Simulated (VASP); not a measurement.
# C5O in VASP: further runs

The runs below take C5O through relaxation of the atoms, with LDA, PBE.

Everything below comes from runs of VASP 6.6.1. Logs are shortened: lines on timing, memory, paths and dates and some standing lists are left out, and cuts for length are marked.

### 1 Starting point

The cell holds a slab with vacuum, 12 atoms: a = 2.522 Å, b = 2.522 Å, c = 21.526 Å, α = 90.00°, β = 90.00°, γ = 90.00°.

### 2 Relaxation of the atoms, LDA

Contents of INCAR:

```
ALGO = Fast
EDIFF = 1E-6
EDIFFG = -0.005
ENCUT = 450
GGA = CA
IBRION = 2
ISIF = 2
ISMEAR = -1
LASPH = T
LCHARG = F
LREAL = F
LWAVE = F
NELM = 60
NSW = 40
PREC = Accurate
SIGMA = 0.05
```

Contents of KPOINTS:

```
k-points
0
Gamma
  8 8 1
```

Contents of POSCAR:

```
C5O
1.0
    2.5222498885      0.0000000000      0.0000000000
    0.0000000000      2.5222498885      0.0000000000
    0.0000000000      0.0000000000     21.5257500000
C O
10 2
Direct
    0.0000000000      0.0000000000      0.6864220759
    0.5000000000      0.0000000000      0.6449949479
    0.5000000000      0.5000000000      0.6035678199
    0.0000000000      0.5000000000      0.5621406920
    0.0000000000      0.0000000000      0.5207135640
    0.5000000000      0.0000000000      0.4792864360
    0.5000000000      0.5000000000      0.4378593080
    0.0000000000      0.5000000000      0.3964321801
    0.0000000000      0.0000000000      0.3550050521
    0.5000000000      0.0000000000      0.3135779241
    0.0000000000      0.5000000000      0.7212640675
    0.5000000000      0.5000000000      0.2787359325
```

Potentials or basis: VASP PAW LDA potentials, release 64 (C, O).

Command:

```
cat potpaw_LDA.64/C/POTCAR potpaw_LDA.64/O/POTCAR > POTCAR
mpirun -np 1 vasp_std > vasp.out
```

OUTCAR:

```text
EDIFF = 1E-6
   EDIFFG = -0.005
   ENCUT = 450
   GGA = CA
   IBRION = 2
   ISIF = 2
   ISMEAR = -1
   LASPH = T
   LREAL = F
   NELM = 60
   NSW = 40
   PREC = Accurate

 ion  position               nearest neighbor table
   1  0.000  0.000  0.686-  11 1.47  11 1.47   2 1.54   2 1.54
   2  0.500  0.000  0.645-   1 1.54   1 1.54   3 1.54   3 1.54
   3  0.500  0.500  0.604-   4 1.54   4 1.54   2 1.54   2 1.54
   4  0.000  0.500  0.562-   3 1.54   3 1.54   5 1.54   5 1.54
   5  0.000  0.000  0.521-   6 1.54   6 1.54   4 1.54   4 1.54
   6  0.500  0.000  0.479-   5 1.54   5 1.54   7 1.54   7 1.54
   7  0.500  0.500  0.438-   8 1.54   8 1.54   6 1.54   6 1.54
   8  0.000  0.500  0.396-   7 1.54   7 1.54   9 1.54   9 1.54
   9  0.000  0.000  0.355-  10 1.54  10 1.54   8 1.54   8 1.54
  10  0.500  0.000  0.314-  12 1.47  12 1.47   9 1.54   9 1.54
  11  0.000  0.500  0.721-   1 1.47   1 1.47
  12  0.500  0.500  0.279-  10 1.47  10 1.47

  LATTYP: Found a simple tetragonal cell.
 ALAT       =     2.5222498885
 C/A-ratio  =     8.5343447127

  Lattice vectors:

 A1 = (   2.5222498885,   0.0000000000,   0.0000000000)
 A2 = (   0.0000000000,   2.5222498885,   0.0000000000)
 A3 = (   0.0000000000,   0.0000000000,  21.5257500000)

Analysis of symmetry for initial positions (statically):
=====================================================================
 Subroutine PRICEL returns:
 Original cell was already a primitive cell.

 Routine SETGRP: Setting up the symmetry group for a
 simple tetragonal supercell.

 Subroutine GETGRP returns: Found  8 space group operations
 (whereof  4 operations were pure point group operations)
 out of a pool of 16 trial point group operations.

The static configuration has the point symmetry C_2v.
 The point group associated with its full space group is D_2h.

Analysis of symmetry for dynamics (positions and initial velocities):
=====================================================================
 Subroutine PRICEL returns:
 Original cell was already a primitive cell.

 Routine SETGRP: Setting up the symmetry group for a
 simple tetragonal supercell.

 Subroutine GETGRP returns: Found  8 space group operations
 (whereof  4 operations were pure point group operations)
 out of a pool of 16 trial point group operations.

The dynamic configuration has the point symmetry C_2v.
 The point group associated with its full space group is D_2h.

 Subroutine INISYM returns: Found  8 space group operations
 (whereof  4 operations are pure point group operations),
 and found     1 'primitive' translations

----------------------------------------------------------------------------------------

                                     Primitive cell

  volume of cell :     136.9413

  direct lattice vectors                    reciprocal lattice vectors
     2.522249889  0.000000000  0.000000000     0.396471422  0.000000000  0.000000000
     0.000000000  2.522249889  0.000000000     0.000000000  0.396471422  0.000000000
     0.000000000  0.000000000 21.525750000     0.000000000  0.000000000  0.046455989

  length of vectors
     2.522249889  2.522249889 21.525750000     0.396471422  0.396471422  0.046455989

  position of ions in fractional coordinates (direct lattice)
     0.000000000  0.000000000  0.686422076
     0.500000000  0.000000000  0.644994948
     0.500000000  0.500000000  0.603567820
     0.000000000  0.500000000  0.562140692
     0.000000000  0.000000000  0.520713564
     0.500000000  0.000000000  0.479286436
     0.500000000  0.500000000  0.437859308
     0.000000000  0.500000000  0.396432180
     0.000000000  0.000000000  0.355005052
     0.500000000  0.000000000  0.313577924
     0.000000000  0.500000000  0.721264068
     0.500000000  0.500000000  0.278735932

  ion indices of the primitive-cell ions
   primitive index   ion index
                 1           1
                 2           2
                 3           3
                 4           4
                 5           5
                 6           6
                 7           7
                 8           8
                 9           9
                10          10
                11          11
                12          12

----------------------------------------------------------------------------------------

 KPOINTS: k-points

Automatic generation of k-mesh.
 Grid dimensions read from file:
 generate k-points for:    8    8    1

 Generating k-lattice:

  Cartesian coordinates                     Fractional coordinates (reciprocal lattice)
     0.049558928  0.000000000  0.000000000     0.125000000  0.000000000  0.000000000
     0.000000000  0.049558928  0.000000000     0.000000000  0.125000000  0.000000000
     0.000000000  0.000000000  0.046455989     0.000000000  0.000000000  1.000000000

  Length of vectors
     0.049558928  0.049558928  0.046455989

  Shift w.r.t. Gamma in fractional coordinates (k-lattice)
     0.000000000  0.000000000  0.000000000

 Subroutine IBZKPT returns following result:
 ===========================================

 Found     25 irreducible k-points:

 Following reciprocal coordinates:
            Coordinates               Weight
  0.000000  0.000000  0.000000      1.000000
  0.125000  0.000000  0.000000      2.000000
  0.000000  0.125000  0.000000      2.000000
  0.250000  0.000000  0.000000      2.000000
  0.000000  0.250000  0.000000      2.000000
  0.375000  0.000000  0.000000      2.000000
[... 16 lines left out ...]
  0.500000  0.375000  0.000000      2.000000
 -0.375000  0.500000  0.000000      2.000000
   k-points           NKPTS =     25   k-points in BZ     NKDIM =     25   number of bands    NBANDS=     33
   number of dos      NEDOS =    301   number of ions     NIONS =     12
   total plane-waves  NPLWV =  48600
   dimension x,y,z NGX =    18 NGY =   18 NGZ =  150
   dimension x,y,z NGXF=    36 NGYF=   36 NGZF=  300
   ions per type =              10   2
   NGX,Y,Z   is equivalent  to a cutoff of  11.86, 11.86, 11.58 a.u.
   NGXF,Y,Z  is equivalent  to a cutoff of  23.73, 23.73, 23.17 a.u.
 SYSTEM =  unknown system
   PREC   = accura    normal or accurate (medium, high low for compatibility)
   ISTART =      0    job   : 0-new  1-cont  2-samecut
   ICHARG =      2    charge: 1-file 2-atom 10-const
   ISPIN  =      1    spin polarized calculation?
   LNONCOLLINEAR =      F non collinear calculations
   LSORBIT =      F    spin-orbit coupling
   LASPH  =      T    aspherical Exc in radial PAW
   ENCUT  =  450.0 eV  33.07 Ry    5.75 a.u.   4.36  4.36 37.23*2*pi/ulx,y,z
   NELM   =     60;   NELMIN=  2; NELMDL= -5     # of ELM steps
   EDIFF  = 0.1E-05   stopping-criterion for ELM
   LREAL  =      F    real-space projection
   EDIFFG = -.5E-02   stopping-criterion for IOM
   NSW    =     40    number of steps for IOM
   IBRION =      2    ionic relax: 0-MD 1-quasi-New 2-CG
   NFREE  =      1    steps in history (QN), initial steepest desc. (CG)
   ISIF   =      2    stress and relaxation
   ISYM   =      2    0-nonsym 1-usesym 2-fastsym
   POTIM  = 0.5000    time-step for ionic-motion
   TEBEG  =    0.0;   TEEND  =   0.0 temperature during run
   PSTRESS=    0.0 pullay stress
   NELECT =      52.0000    total number of electrons
   NUPDOWN=      -1.0000    fix difference up-down
   EMIN   =  10.00;   EMAX   =-10.00  energy-range for DOS
   EFERMI =   0.00;   METHOD = LEGACY
   ISMEAR =    -1;   SIGMA  =   0.05  broadening in eV -4-tet -1-fermi 0-gaus
   EFERMI_NEDOS =   21; number of points for ismear=-14 and -15
   IALGO  =     68    algorithm
   IMIX   =      4    mixing-type and parameters
     AMIX     =   0.40;   BMIX     =  1.00
     AMIX_MAG =   1.60;   BMIX_MAG =  1.00
  volume/ion in A,a.u.               =      11.41        77.01
  Fermi-wavevector in a.u.,A,eV,Ry     =   1.185490  2.240251 19.121434  1.405386
  Thomas-Fermi vector in A             =   2.321682
   LORBIT       =      0    0 simple, 1 ext, 2 COOP (PROOUT), +10 PAW based schemes
   GGA     = CA    functional components
   LHFCALC =     F    Hartree Fock is set to
   AEXX    =    0.0000 exact exchange contribution
   IVDW    =     0    specifies the selected vdW correction
   LEPSILON=     F    determine dielectric tensor
   LRPA    =     F    only Hartree local field effects (RPA)
 conjugate gradient relaxation of ions
 non-spin polarized calculation
 RMM-DIIS sequential band-by-band and
  energy-cutoff  :      450.00
  volume of cell :      136.94
 maximum number of plane-waves:      2994
 NGX is ok and might be reduce to    18
   NGX =  9   NGY =  9   NGZ = 75

--------------------------------------- Ionic step        1  -------------------------------------------

 number of electron      52.0000012 magnetization

 Free energy of the ion-electron system (eV)
  ---------------------------------------------------
  ext. energy  EPLUGINS =         0.00000000
  ---------------------------------------------------
  free energy    TOTEN  =      -113.60816105 eV

  energy without entropy =     -113.60816100  energy(sigma->0) =     -113.60816102

------------------------ aborting loop because EDIFF is reached ----------------------------------------

  FORCE on cell =-STRESS in cart. coord.  units (eV):
  Direction    XX          YY          ZZ          XY          YZ          ZX
  --------------------------------------------------------------------------------------
  -------------------------------------------------------------------------------------
  Total       -1.7742798    -20.8917466     -3.1995198      0.0000000      0.0000000      0.0000000
  in kB      -20.7586055   -244.4279222    -37.4335372      0.0000000      0.0000000      0.0000000
  external PRESSURE =    -100.8733550 kB  Pullay stress =       0.0000000 kB
[... 119 lines left out ...]
  FREE ENERGIE OF THE ION-ELECTRON SYSTEM (eV)
  ---------------------------------------------------
  free  energy   TOTEN  =      -113.6622128612 eV

  energy  without entropy=     -113.6622128446  energy(sigma->0) =     -113.66221285

[... ionic steps 4 to 16 ...]

--------------------------------------- Ionic step       17  -------------------------------------------

 number of electron      52.0000018 magnetization

------------------------ aborting loop because EDIFF is reached ----------------------------------------

  FORCE on cell =-STRESS in cart. coord.  units (eV):
  Direction    XX          YY          ZZ          XY          YZ          ZX
  --------------------------------------------------------------------------------------
  -------------------------------------------------------------------------------------
  Total       -1.2211129    -20.6771708     -0.7110528      0.0000000      0.0000000      0.0000000
  in kB      -14.2866991   -241.9174428     -8.3191297      0.0000000      0.0000000      0.0000000
  external PRESSURE =     -88.1744239 kB  Pullay stress =       0.0000000 kB
[... 77 lines left out ...]
  energy  without entropy=     -113.6766486830  energy(sigma->0) =     -113.67664869

--------------------------------------- Ionic step       19  -------------------------------------------

 number of electron      52.0000018 magnetization

 Free energy of the ion-electron system (eV)
  ---------------------------------------------------
  ext. energy  EPLUGINS =         0.00000000
  ---------------------------------------------------
  free energy    TOTEN  =      -113.67665243 eV

  energy without entropy =     -113.67665242  energy(sigma->0) =     -113.67665243

 E-fermi :   2.1838     XC(G=0):  -7.4895

 val. band max:        1.4326393783   @ k =   0.0000   0.0000   0.0000
 cond. band min:       2.9577943822   @ k =   0.0000   0.0000   0.0000
 fundamental gap:      1.5251550039
 Fermi energy:         2.1837735954

 k-point     1 :       0.0000    0.0000    0.0000
  band No.  band energies     occupation
      1     -22.0438      2.00000
      2     -22.0138      2.00000
      3     -20.4580      2.00000
      4     -19.0528      2.00000
      5     -17.1109      2.00000
      6     -14.7241      2.00000
[... 853 lines left out ...]
     32       8.1549      0.00000
     33       8.3091      0.00000

 [... further k-points ...]

------------------------ aborting loop because EDIFF is reached ----------------------------------------

  FORCE on cell =-STRESS in cart. coord.  units (eV):
  Direction    XX          YY          ZZ          XY          YZ          ZX
  --------------------------------------------------------------------------------------
  -------------------------------------------------------------------------------------
  Total       -1.2205134    -20.6767099     -0.6984927      0.0000000      0.0000000      0.0000000
  in kB      -14.2796844   -241.9120496     -8.1721801      0.0000000      0.0000000      0.0000000
  external PRESSURE =     -88.1213047 kB  Pullay stress =       0.0000000 kB
[... 27 lines left out ...]
  FREE ENERGIE OF THE ION-ELECTRON SYSTEM (eV)
  ---------------------------------------------------
  free  energy   TOTEN  =      -113.6766524346 eV

  energy  without entropy=     -113.6766524183  energy(sigma->0) =     -113.67665243

 reached required accuracy - stopping structural energy minimisation
```

It took 8 min on 1 thread of Intel Xeon 6975P-C (Granite Rapids), shared host; peak memory 0.21 GiB.

What came out:

```
Free energy                  : -113.6767 eV
Energy gained by relaxing    : 5.7 meV/atom
Ionic steps                  : 19
Largest force after relaxing : 0.004 eV/Å
Band gap on the k mesh       : 1.53 eV, direct
```

Forces on the atoms (eV/Å):
```
C    0.000  0.000 -0.003
C    0.000  0.000 -0.002
C    0.000  0.000  0.000
C    0.000  0.000  0.003
C    0.000  0.000 -0.004
C    0.000  0.000  0.004
C    0.000  0.000 -0.003
C    0.000  0.000  0.000
C    0.000  0.000  0.002
C    0.000  0.000  0.003
O    0.000  0.000 -0.001
O    0.000  0.000  0.001
```

Step by step:
```csv
step,energy change (eV),largest force (eV/Å),pressure (GPa)
1,0.0000,1.5403,-10.09
2,0.1461,2.9146,-9.78
3,-0.0541,0.3228,-10.08
4,-0.0574,0.2190,-10.12
5,-0.0579,0.1532,-10.11
6,-0.0616,0.1489,-9.93
7,-0.0628,0.1675,-9.74
8,-0.0650,0.1334,-9.54
9,-0.0658,0.1811,-9.34
10,-0.0678,0.0725,-9.10
11,-0.0684,0.0182,-8.89
12,-0.0685,0.0363,-8.85
13,-0.0685,0.0222,-8.81
14,-0.0685,0.0116,-8.82
15,-0.0685,0.0131,-8.82
16,-0.0685,0.0124,-8.82
17,-0.0685,0.0055,-8.82
18,-0.0685,0.0077,-8.81
19,-0.0685,0.0038,-8.81
```

Final structure:
```cif
data_structure
_symmetry_space_group_name_H-M 'P 1'
_symmetry_Int_Tables_number 1
_cell_length_a 2.5222
_cell_length_b 2.5222
_cell_length_c 21.5257
_cell_angle_alpha 90.000
_cell_angle_beta 90.000
_cell_angle_gamma 90.000
_cell_volume 136.94
loop_
_atom_site_label
_atom_site_type_symbol
_atom_site_fract_x
_atom_site_fract_y
_atom_site_fract_z
_atom_site_occupancy
C1 C 0.00000 0.00000 0.68380 1
C2 C 0.50000 0.00000 0.64354 1
C3 C 0.50000 0.50000 0.60247 1
C4 C 0.00000 0.50000 0.56147 1
C5 C 0.00000 0.00000 0.52049 1
C6 C 0.50000 0.00000 0.47951 1
C7 C 0.50000 0.50000 0.43853 1
C8 C 0.00000 0.50000 0.39753 1
C9 C 0.00000 0.00000 0.35646 1
C10 C 0.50000 0.00000 0.31620 1
O1 O 0.00000 0.50000 0.72055 1
O2 O 0.50000 0.50000 0.27945 1
```

Caveat: the cutoff is under 1.25 times the usual one of these potentials, so pressure, stress and relaxed cells hold a basis-set (Pulay) error.

### 3 Relaxation of the atoms, PBE

Contents of INCAR:

```
SYSTEM = C5O
ALGO = Normal ; EDIFF = 1E-7
EDIFFG = -0.01 ; ENCUT = 450
GGA = PE ; IBRION = 2
ISIF = 2 ; ISMEAR = -1
LASPH = .TRUE. ; LCHARG = .FALSE.
LREAL = .FALSE. ; LWAVE = .FALSE.
NELM = 100 ; NSW = 40
PREC = Accurate ; SIGMA = 0.05
```

Contents of KPOINTS:

```
k-points
0
G
  8 8 1
  0 0 0
```

POSCAR is that of step 2.

Potentials or basis: VASP PAW PBE potentials, release 64 (C, O).

Command:

```
cat potpaw_PBE.64/C/POTCAR potpaw_PBE.64/O/POTCAR > POTCAR
mpirun -np 1 vasp_std > vasp.out
```

Run time: 21 min. Hardware: 1 thread of Intel Xeon Platinum 8559C (Emerald Rapids), shared host; peak memory 0.23 GiB.

It converged, with:

```
Free energy                  : -101.9722 eV
Energy gained by relaxing    : 10.2 meV/atom
Ionic steps                  : 15
Largest force after relaxing : 0.003 eV/Å
Band gap on the k mesh       : 1.69 eV, direct
```

Forces in eV/Å, atoms in the order of the input:
```
C    0.000  0.000 -0.001
C    0.000  0.000 -0.003
C    0.000  0.000  0.002
C    0.000  0.000  0.001
C    0.000  0.000  0.002
C    0.000  0.000 -0.002
C    0.000  0.000 -0.001
C    0.000  0.000 -0.002
C    0.000  0.000  0.003
C    0.000  0.000  0.001
O    0.000  0.000  0.002
O    0.000  0.000 -0.002
```

The path:
```
step  energy change (eV)  largest force (eV/Å)  pressure (GPa)
   1              0.0000                1.8142           -3.00
   2              0.2623                4.1311           -3.32
   3             -0.1076                0.3407           -3.30
   4             -0.1136                0.4624           -3.93
   5             -0.1164                0.1720           -3.71
   6             -0.1186                0.1227           -3.96
   7             -0.1187                0.0917           -3.91
   8             -0.1194                0.1151           -4.05
   9             -0.1195                0.1384           -4.06
  10             -0.1200                0.1196           -4.13
  11             -0.1212                0.0640           -4.32
  12             -0.1218                0.0458           -4.72
  13             -0.1219                0.0262           -4.61
  14             -0.1219                0.0177           -4.61
  15             -0.1219                0.0035           -4.61
```

Final structure:
```xyz
12
Lattice="2.5222 0.0000 0.0000 0.0000 2.5222 0.0000 0.0000 0.0000 21.5257" Properties=species:S:1:pos:R:3 pbc="T T T"
C     0.0000    0.0000   14.7707
C     1.2611    0.0000   13.8943
C     1.2611    1.2611   12.9975
C     0.0000    1.2611   12.1035
C     0.0000    0.0000   11.2098
C     1.2611    0.0000   10.3160
C     1.2611    1.2611    9.4222
C     0.0000    1.2611    8.5282
C     0.0000    0.0000    7.6315
C     1.2611    0.0000    6.7551
O     0.0000    1.2611   15.5890
O     1.2611    1.2611    5.9368
```

Levels at points of the mesh, in eV from the valence-band top:
| k point | band 23 | band 24 | band 25 | band 26 | band 27 | band 28 | band 29 | band 30 |
| --- | --- | --- | --- | --- | --- | --- | --- | --- |
| (0.00, 0.00, 0.00) | -1.96 | -1.76 | -0.40 | 0.00 | 1.69 | 1.71 | 3.35 | 3.52 |
| (0.50, 0.00, 0.00) | -3.16 | -3.16 | -2.54 | -2.54 | 3.03 | 3.03 | 6.90 | 6.90 |
| (0.00, 0.50, 0.00) | -3.90 | -3.86 | -1.29 | -1.29 | 6.33 | 6.44 | 6.49 | 6.60 |
| (0.50, 0.50, 0.00) | -5.26 | -5.26 | -4.23 | -4.23 | 4.21 | 4.21 | 4.45 | 4.45 |

Caveat: the cutoff is under 1.25 times the usual one of these potentials, so pressure, stress and relaxed cells hold a basis-set (Pulay) error.
